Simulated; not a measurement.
All numbers below come from DFT PBE, scalar-relativistic, plane waves, PAW. All cells share a 420 eV cutoff and Γ-centred k meshes spaced about 0.3 Å⁻¹ or finer (0.25 for metals, 2π included). No spin polarisation.

All energies are static (0 K, no zero-point motion).

Two relaxed structures of Bi5O2:

A.

```cif
data_structure
_symmetry_space_group_name_H-M 'I4/mmm'
_symmetry_Int_Tables_number 139
_cell_length_a 3.9665
_cell_length_b 3.9665
_cell_length_c 22.4208
_cell_angle_alpha 90.000
_cell_angle_beta 90.000
_cell_angle_gamma 90.000
_cell_volume 352.76
loop_
_atom_site_label
_atom_site_type_symbol
_atom_site_symmetry_multiplicity
_atom_site_Wyckoff_symbol
_atom_site_fract_x
_atom_site_fract_y
_atom_site_fract_z
_atom_site_occupancy
Bi1 Bi 4 e 0.50000 0.50000 0.19327 1
Bi2 Bi 4 e 0.00000 0.00000 0.08687 1
Bi3 Bi 2 b 0.50000 0.50000 0.00000 1
O1 O 4 d 0.00000 0.50000 0.25000 1
```

B.

```cif
data_structure
_symmetry_space_group_name_H-M 'C2/m'
_symmetry_Int_Tables_number 12
_cell_length_a 6.2296
_cell_length_b 3.5085
_cell_length_c 15.9685
_cell_angle_alpha 90.000
_cell_angle_beta 94.170
_cell_angle_gamma 90.000
_cell_volume 348.09
loop_
_atom_site_label
_atom_site_type_symbol
_atom_site_symmetry_multiplicity
_atom_site_Wyckoff_symbol
_atom_site_fract_x
_atom_site_fract_y
_atom_site_fract_z
_atom_site_occupancy
Bi1 Bi 2 a 0.00000 0.00000 0.00000 1
Bi2 Bi 4 i 0.81995 0.00000 0.21707 1
Bi3 Bi 4 i 0.88646 0.50000 0.39393 1
O1 O 4 i 0.65531 0.00000 0.91860 1
```

Question: Which would you expect to be lower, and how large is the difference?

Answer: A is lower, by 68 meV/atom. A has space group I4/mmm (No. 139), 25.2 Å³/atom and no gap on its mesh; B has space group C2/m (No. 12), 24.9 Å³/atom and no gap. Counting Bi atoms around O (those within 1.25 times the shortest such distance or 1.15 times the sum of covalent radii; a plus sign parts nearer from farther groups), A has O 4 and B has O 3+2. In A, Bi on a site of symmetry 4mm has 4 O at 2.36 Å, 12 Bi at 3.68–3.97 Å and 1 Bi at 4.33 Å; Bi on a second site of symmetry 4mm is surrounded by 4 Bi at 3.41 Å, 4 Bi at 3.68 Å and 5 Bi at 3.90–3.97 Å; around O lie 4 Bi at 2.36 Å and 4 O at 2.80 Å; 1 more site not described. In B, Bi on a site of symmetry 2/m is surrounded by 6 O at 2.43 Å; around Bi on a site of symmetry m lie 2 O at 2.80 Å, 9 Bi at 3.32–3.72 Å, 1 O at 3.54 Å, 1 Bi at 4.05 Å, 1 O at 4.05 Å and 3 Bi at 4.25–4.36 Å; around O lie 3 Bi at 2.43 Å and 2 Bi at 2.80 Å; 1 more site not described. Both come from trial cells of a structure search.

Spin–orbit coupling, which can matter for Bi, is left out. In I4/mmm, C2/m an odd number of electrons in the primitive cell allows no gap without spin; a larger cell or a magnetic state could open one. With atoms moved at random, A came back. B had no clear such test and can be a saddle point.

Of two of the runs behind this (PBE cell relaxation; inputs of 7 atoms), the shorter took 4.9 min of wall time and the longer 5.1 min, on one thread of Intel Xeon Platinum 8488C (Sapphire Rapids). Launch command: `dft run input.yaml --threads 1 --pin off --max-ram 2560MiB --backend cpu --events-out ev --progress --plain --runs-dir out`. The hosts were shared, so the times are rough. The program was a development build.
